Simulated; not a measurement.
Method: DFT PBE, scalar-relativistic, plane waves, PAW. All cells share a 420 eV cutoff and Γ-centred k meshes spaced at most about 0.3 Å⁻¹ (about 0.25 or finer for metals, 2π included). Collinear spin in cells that started with moments and kept them past the coarse steps, no spin elsewhere.

Each of these unrelaxed guesses is relaxed in cell and atoms within its symmetry. A guess keeps its type if space group and coordination stay and the shape of the cell changes little (axis ratios within about 15 %, angles within 6°); the volume may change.

1. Ca4AlO

```
CELL_PARAMETERS angstrom
0.00000 3.94297 3.94297
3.94297 0.00000 3.94297
3.94297 3.94297 0.00000
ATOMIC_POSITIONS crystal
Ca 0.87565 0.37478 0.37478
Ca 0.37478 0.37478 0.87565
Ca 0.37478 0.37478 0.37478
Ca 0.37478 0.87565 0.37478
Al 0.75000 0.75000 0.75000
O 0.00000 0.00000 0.00000
```

2. Te5Pd

```
CELL_PARAMETERS angstrom
3.26577 1.88549 5.74867
-3.26577 1.88549 5.74867
0.00000 -3.77099 5.74867
ATOMIC_POSITIONS crystal
Te 0.15144 0.15144 0.15144
Te 0.60535 0.39465 0.00000
Te 0.00000 0.60535 0.39465
Te 0.84856 0.84856 0.84856
Te 0.39465 0.00000 0.60535
Pd 0.50000 0.50000 0.50000
```

3. Hf2ZrC3

```
CELL_PARAMETERS angstrom
5.13379 0.00000 0.00000
-2.56690 4.44599 0.00000
0.00000 0.00000 4.38791
ATOMIC_POSITIONS crystal
Zr 0.00000 0.00000 0.50000
Hf 0.66667 0.33333 0.32500
Hf 0.33333 0.66667 0.67500
C 0.50000 0.00000 0.00000
C 0.00000 0.50000 0.00000
C 0.50000 0.50000 0.00000
```

4. Si5O

```
CELL_PARAMETERS angstrom
0.00000 3.41522 3.41522
3.41522 0.00000 3.41522
3.41522 3.41522 0.00000
ATOMIC_POSITIONS crystal
Si 0.25000 0.25000 0.25000
Si 0.12831 0.62390 0.62390
Si 0.62390 0.62390 0.62390
Si 0.62390 0.62390 0.12831
Si 0.62390 0.12831 0.62390
O 0.00000 0.00000 0.00000
```

5. Co5Ru (collinear spin from parallel moments)

```
CELL_PARAMETERS angstrom
4.34725 0.00000 0.00000
-2.17362 3.76483 0.00000
0.00000 0.00000 4.01327
ATOMIC_POSITIONS crystal
Co 0.66667 0.33333 0.00000
Co 0.33333 0.66667 0.00000
Co 0.00000 0.33333 0.50000
Co 0.66667 0.66667 0.50000
Co 0.33333 0.00000 0.50000
Ru 0.00000 0.00000 0.00000
```

6. Si2F3

```
CELL_PARAMETERS angstrom
2.72091 1.57092 2.18093
-2.72091 1.57092 2.18093
0.00000 -3.14183 2.18093
ATOMIC_POSITIONS crystal
Si 0.25788 0.25788 0.25788
Si 0.74212 0.74212 0.74212
F 0.24677 0.75323 0.00000
F 0.00000 0.24677 0.75323
F 0.75323 0.00000 0.24677
```

Q: Which keep their type?

A: Guesses 1, 4 and 5 keep their type.

```csv
guess,kept,start group,end group,V start (Å³/atom),V end,"b/a and c/a, end over start",nearest neighbours start,nearest neighbours end
1,yes,F-43m,F-43m,20.4,31.3,"1.00, 1.00","Al 16, Ca 6, O 16","Al 16, Ca 6, O 16"
2,no,R32,R32,35.4,29.6,"1.00, 0.54","Pd 12, Te 10/12","Pd 6, Te 4"
3,no,P-3m1,P6/mmm,16.7,14.4,-,"C 2, Hf 3, Zr 18","C 4, Hf 6, Zr 20"
4,yes,F-43m,F-43m,13.3,14.5,"1.00, 1.00","O 16, Si 6/16","O 16, Si 6/16"
5,yes,P-62m,P-62m,10.9,11.4,"1.00, 1.01","Co 12, Ru 12","Co 12, Ru 12"
6,no,R32,R32,11.2,21.5,"1.00, 0.65","F 8, Si 6","F 2, Si 3"
```

Neighbours count within 15 % of an atom's shortest distance; end groups are read at 0.02 Å (0.05 Å in metals).

No dispersion correction is applied, so the spacing and binding between layers, chains or molecules are poorly described (Si2F3 R32). Spin–orbit coupling, which can matter for Hf and Te, is left out. In Si2F3 R32 an odd number of electrons in the primitive cell allows no gap without spin; a larger cell or a magnetic state could open one. A magnetic state wasn't ruled out in cells without spin, among them Ca4AlO F-43m. The magnetic state reached may not be the lowest. Cells relaxed within their symmetry can be saddle points.

In counts of neighbours, a slash parts the counts of unlike sites.

Timing: 6 of the runs behind this (PBE cell relaxation; inputs of 5 to 6 atoms) took 61 s to 12 min of wall time each (median 4 min), on 1 to 4 threads of Intel Xeon at 2.5 GHz (Skylake/Cascade Lake). Launch command of the longest: `dft run input.yaml --threads 1 --pin off --max-ram 2560MiB --backend cpu --events-out ev --progress --plain --runs-dir out`. The hosts were shared, so the times are rough. The program was a development build.
